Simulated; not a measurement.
# CaZn2As2, relaxation

The input file (plane waves):

```yaml
crystal:
  lattice:
    - [2.088603, 3.617566, 0.0]
    - [-2.088603, 3.617566, 0.0]
    - [0.0, 0.0, 7.071664]
  atoms:
    - { symbol: Zn, position: [0.3333, 0.3334, 0.6318] }
    - { symbol: Zn, position: [0.6667, 0.6666, 0.3682] }
    - { symbol: As, position: [0.3333, 0.3334, 0.2606] }
    - { symbol: As, position: [0.6667, 0.6666, 0.7394] }
    - { symbol: Ca, position: [0.0, 0.0, 0.0] }
  symmetry: { tolerance: 0.0003 }
kpoints:
  mp_grid: { grid: [7, 7, 4], shift: [0, 0, 0] }
magnetization:
  spin_polarized: false
scf:
  occupations: { method: fermi_dirac, width: 0.05 }
  lower_state_search: "off"
hamiltonian:
  pseudopotentials: { kind: paw }
  xc: r2scan
basis:
  ecutwfc: 500
  fft_grid_basis: typed
relax:
  max_steps: 60
  cell: { p_target: 0.0 }
output:
  forces: true
  stress: true
  eigenvalues: true
  bader: true
  populations: true
  elf: true
  write_potential: true
  volumetric_format: npy
  dos:
    e_range: [-12, 8]
    de: 0.05
    projected: { site_lists: { As: [As], Ca: [Ca], Zn: [Zn] } }
checkpoint:
  read: saved_state
```

The command:

```bash
dft run input.yaml --threads 2 --pin off --max-ram 3584MiB --backend cpu --events-out ev --progress --plain --runs-dir out
```

Origin of the cell: a known structure type with other elements, at an estimated volume, so it need not be a known compound.

The saved state is a converged single point of the same cell.

Steps («new basis» is an SCF on plane waves selected anew at the same cell):

| step | ΔF (meV/atom) | max force component (eV/Å) | P (GPa) | volume (Å³) | SCF iterations | step was |
| --- | --- | --- | --- | --- | --- | --- |
| 1 | 0.0 | 0.039 | -1.66 | 106.86 | 6 | accepted |
| 2 | -2.9 | 0.088 | 0.17 | 103.65 | 7 | accepted |
| 3 | -3.1 | 0.020 | 0.03 | 104.06 | 5 | accepted |
| 4 | -3.1 | 0.001 | -0.01 | 104.08 | 5 | accepted |
| 5 | -3.0 | 0.001 | -0.01 | 104.08 | 6 | new basis |

Step 1, with forces in eV/Å:

```xyz
5
Lattice="2.089 3.618 0.000 -2.089 3.618 0.000 0.000 0.000 7.072" Properties=species:S:1:pos:R:3:forces:R:3 pbc="T T T" step=1
Zn    0.000    2.412    4.468    0.000    0.000   -0.028
Zn    0.000    4.823    2.604    0.000    0.000    0.028
As    0.000    2.412    1.843    0.000    0.000    0.039
As    0.000    4.823    5.229    0.000    0.000   -0.039
Ca    0.000    0.000    0.000    0.000    0.000    0.000
```

Step 2, with forces in eV/Å:

```xyz
5
Lattice="2.071 3.588 0.000 -2.071 3.588 0.000 0.000 0.000 6.974" Properties=species:S:1:pos:R:3:forces:R:3 pbc="T T T" step=2
Zn    0.000    2.392    4.401    0.000    0.000   -0.015
Zn    0.000    4.784    2.573    0.000    0.000    0.015
As    0.000    2.392    1.799    0.000    0.000    0.088
As    0.000    4.784    5.174    0.000    0.000   -0.088
Ca    0.000    0.000    0.000    0.000    0.000    0.000
```

Step 3, with forces in eV/Å:

```xyz
5
Lattice="2.073 3.590 0.000 -2.073 3.590 0.000 0.000 0.000 6.992" Properties=species:S:1:pos:R:3:forces:R:3 pbc="T T T" step=3
Zn    0.000    2.393    4.410    0.000    0.000    0.005
Zn    0.000    4.787    2.582    0.000    0.000   -0.005
As    0.000    2.393    1.817    0.000    0.000   -0.020
As    0.000    4.787    5.175    0.000    0.000    0.020
Ca    0.000    0.000    0.000    0.000    0.000    0.000
```

Step 5, with forces in eV/Å:

```xyz
5
Lattice="2.073 3.591 0.000 -2.073 3.591 0.000 0.000 0.000 6.988" Properties=species:S:1:pos:R:3:forces:R:3 pbc="T T T" step=5
Zn    0.000    2.394    4.409    0.000    0.000   -0.001
Zn    0.000    4.788    2.579    0.000    0.000    0.001
As    0.000    2.394    1.814    0.000    0.000    0.000
As    0.000    4.788    5.174    0.000    0.000    0.000
Ca    0.000    0.000    0.000    0.000    0.000    0.000
```

- Free energy lowered by: 3.0 meV/atom
- Volume change: -2.61 %
- Final pressure: -0.01 GPa
- Relaxation steps listed: 5

Caveats: the relaxation held the start's symmetry, so the end may be a saddle point.

Time: 58 s on 2 threads of Arm Neoverse V2, with other jobs on the host, peak memory 0.71 GiB, from a saved density.
